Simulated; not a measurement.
An input:

```yaml
crystal:
  lattice:
    - [0.0, 2.1666528752, 2.1666528752]
    - [2.1666528752, 0.0, 2.1666528752]
    - [2.1666528752, 2.1666528752, 0.0]
  atoms:
    - { symbol: Ge, position: [0.0, 0.0, 0.0] }
hamiltonian:
  xc: pbe
  pseudopotentials:
    kind: paw
    paw:
      Ge: "pseudopotentials/Ge.paw"
basis:
  ecutwfc: 420
  fft_grid_basis: typed
kpoints:
  mp_grid: { grid: [14, 14, 14], shift: [0, 0, 0] }
magnetization:
  spin_polarized: false
scf:
  occupations: { method: fermi_dirac, width: 0.1 }
  lower_state_search: "off"
output:
  stress: true
```

Terminal output

```
Engine: dft, x86_64-unknown-linux-gnu
Pseudopotentials: kind: paw
Pseudopotential: Ge, paw, valence charge 14, recommended cutoff 420 eV (normal) 
Functional definition: PBE
  parameter kappa = 0.804
  parameter beta = 0.06672455060314922
  exchange = pbe_x(kappa = kappa, mu = beta*pi^2/3)
  correlation = pbe_c(beta = beta)
Crystal: 1 atoms, lattice volume = 20.342 Å³
Basis set: ecut = 420 eV, 411 PW (Γ)
Bands: 11, of which v1, the nominal top of the filled ones, is band 7 counted from 1 (6 counted from 0)
Symmetry: 48 space group operations
Space group: Fm-3m (ITA 225), of the structure as read, at distance tolerance 2.7e-5 Å
k-points: 104 of 2744
Non-local potential: Ge, projectors of the file, l = 0: 2, l = 1: 2, l = 2: 3, l = 3: 1
PAW form: soft (Blöchl's): semilocal exchange-correlation on the pseudo side does not see the compensation charge
PAW one-centre angular grid: Ge, 590 points (default); XC on 64 Gauss nodes
Initial density: superposition of atomic densities (neutral atoms: chi_scale 0, normalization atom), corrected by the library's trained network
Initial wavefunctions: pseudopotential atomic-orbital guess
Functional: x = pbe(κ = 0.804, μ = 0.2195149727645171), c = pbe(β = 0.06672455060314922)
SCF iter   1: F=—  HF=-4294.653251 eV  |F-HF|=—  |Δ(HF+E_count)|=         —  Δρ=8.92e-4  dr2=1.66e-4  ethr=1.77e-3  ⟨swp⟩=5.0  Hψ=6473  notcnv=0
SCF iter   2: F=—  HF=-4294.653074 eV  |F-HF|=—  |Δ(HF+E_count)|=   1.77e-4  Δρ=5.81e-4  dr2=5.30e-5  ethr=1.19e-6  ⟨swp⟩=2.0  Hψ=2609  notcnv=0
SCF iter   3: F=—  HF=-4294.653080 eV  |F-HF|=—  |Δ(HF+E_count)|=   5.48e-6  Δρ=2.33e-4  dr2=1.07e-5  ethr=3.79e-7  ⟨swp⟩=2.0  Hψ=1650  notcnv=0
SCF iter   4: F=—  HF=-4294.653083 eV  |F-HF|=—  |Δ(HF+E_count)|=   3.65e-6  Δρ=3.91e-5  dr2=3.46e-7  ethr=7.68e-8  ⟨swp⟩=1.0  Hψ=1134  notcnv=0
iter 5 did not close the SCF: its close was put off for the readings that it lacked (scf_convergence_deferred on its scf_iter line)
SCF iter   5: F=-4294.653083 eV  HF=-4294.653083 eV  |F-HF|=2.62e-8  |Δ(HF+E_count)|=   2.10e-7  Δρ=1.07e-5  dr2=2.47e-8  ethr=2.47e-9  ⟨swp⟩=2.0  Hψ=1842  notcnv=0
SCF iter   6: F=-4294.653083 eV  HF=-4294.653083 eV  |F-HF|=2.33e-10  |Δ(HF+E_count)|=   9.32e-9  Δρ=8.33e-7  dr2=1.56e-10  ethr=1.76e-10  ⟨swp⟩=2.0  Hψ=3590  notcnv=0
SCF 1 converged in 6 iterations: F = -4294.653083 eV  dr2 = 1.56e-10
SCF converged after 6 iterations
Free energy (F): -4294.653083 eV
Harris-Foulkes:  -4294.653083 eV  (|F-HF|=2.33e-10)
Internal energy: -4294.634982 eV  (E = F + TS)
E sigma→0 (E₀):  -4294.644033 eV
Entropy (-TS):   -0.018101 eV (-18.101 meV/atom)
Fermi energy:    10.106999 eV
--- Per-component energies (eV) ---
  E_band       = -126.995919
  E_kinetic    = 109.271490
  E_local      = -2187.207917  (includes V_loc(G=0)·N_el)
  E_nonlocal   = 414.402807
  E_hartree    = 952.727626
  E_xc         = -75.213607
  E_vxc        = -63.961366  (∫ρ·V_xc dr)
  E_paw        = -2015.529784  (= ΣΔE_a)
  E_vpaw       = -304.956042  (= ΣTr[D̂ρ^β])
  E_aug_tail   = 0.000385  (compensation charges beyond the density's cutoff)
  E_ewald      = -1493.085981
  E_smearing   = -0.018101  (= −TS)
  E_closure    = -0.000000  (closes the sum)
  Σ components = -4294.653083   (vs F -4294.653083, Δ=0.00e0)
--- Stress (GPa, compression-positive) ---
       -1.989932      -0.000000      -0.000000
       -0.000000      -1.989932      -0.000000
        0.000000      -0.000000      -1.989932
  P = ⅓ Tr σ = -1.9899 GPa (-19.899 kbar)
```

Launched by

```sh
dft run input.yaml --threads 1 --pin off --max-ram 3584MiB --backend cpu --events-out ev --progress --plain --runs-dir out
```

On 1 thread of Intel(R) Xeon(R) Platinum 8259CL CPU @ 2.50GHz (Skylake/Cascade Lake) (shared host) this took about 2.8 s of wall time and 2.5 s of CPU time.
